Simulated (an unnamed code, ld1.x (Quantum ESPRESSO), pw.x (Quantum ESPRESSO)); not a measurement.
# Equation-of-state test of one TM potential (zirconium (Zr))

zirconium (Zr), norm-conserving Troullier–Martins (Kleinman–Bylander form), made with ld1.x (Quantum ESPRESSO) 7.5 (PBE, scalar-relativistic). Core [Kr], reference 4d2.5 5s1.5 5p0. Waves: 5s (bound): rc 2.45 bohr; 5p (bound, empty): rc 3.85 bohr; 4d (bound): rc 1.75 bohr. Local part: all-electron potential smoothed inside 2.60 bohr (lloc = -1). Core correction: a·sin(br)/r model core inside 1.85 bohr.

Crystal test: bcc Zr in pw.x 7.5, no spin, 13³ k-points, Fermi–Dirac smearing 0.01 Ry, cutoffs 50/200 Ry. The reference is all-electron LAPW (unnamed code) with the same functional, mesh and smearing; V0 and B0 come from Birch–Murnaghan fits to the pressures at five volumes. Errors are pseudo minus all-electron; Δ is the rms difference of the E(V) curves that follow from these fits, minima aligned, over ±6 % about the mean V0. Mesh and smearing are coarse, so the numbers serve the comparison and aren't converged zero-temperature values; the lattice is a test structure that the element need not adopt.

```csv
V (Å³/atom),P all-electron (GPa),P pseudo (GPa)
21.920,4.41,5.64
22.497,1.91,3.54
23.074,-0.34,1.65
23.651,-2.37,-0.05
24.228,-4.19,-1.57
```

All-electron: a0 = 3.582 Å (V0 = 22.98 Å³/atom), B0 = 86.4 GPa.

Pseudopotential: mean pressure error (GPa): +1.96; a0 (Å): 3.616; a0 error (%): +0.94; B0 error (%): -23.4; Δ (meV/atom): 10.8. The largest radius (3.85 bohr) exceeds half the bond length (2.93 bohr), so the spheres overlap, which is one possible source of error among others. This is a poor potential for the solid. Note: ghost state, extra bound levels that the all-electron valence spectrum of the same l lacks: s at -6.5 eV. A true bound ghost makes a file unfit for plane-wave use. Atomic configuration tests: 2 of 7 tests not solved or not reliable. The logarithmic derivative shows an extra or strongly shifted pseudo pole above the reference energy (p near 1.39 Ry).

**Question.** At the middle volume, how do free energy and pressure move when the wave cutoff is lowered (ecutrho kept at four times it)?

**Answer.**

```csv
cutoff (Ry),shift of F (meV/atom),shift of P (GPa)
22,+399.1,-6.66
30,+68.6,-1.89
40,+4.1,-0.25
```

The run at the middle volume (84 k-points, 31 iterations) took about 29 s on one core of a shared host (Neoverse-V1, 32 threads, 247 GiB, load 24).
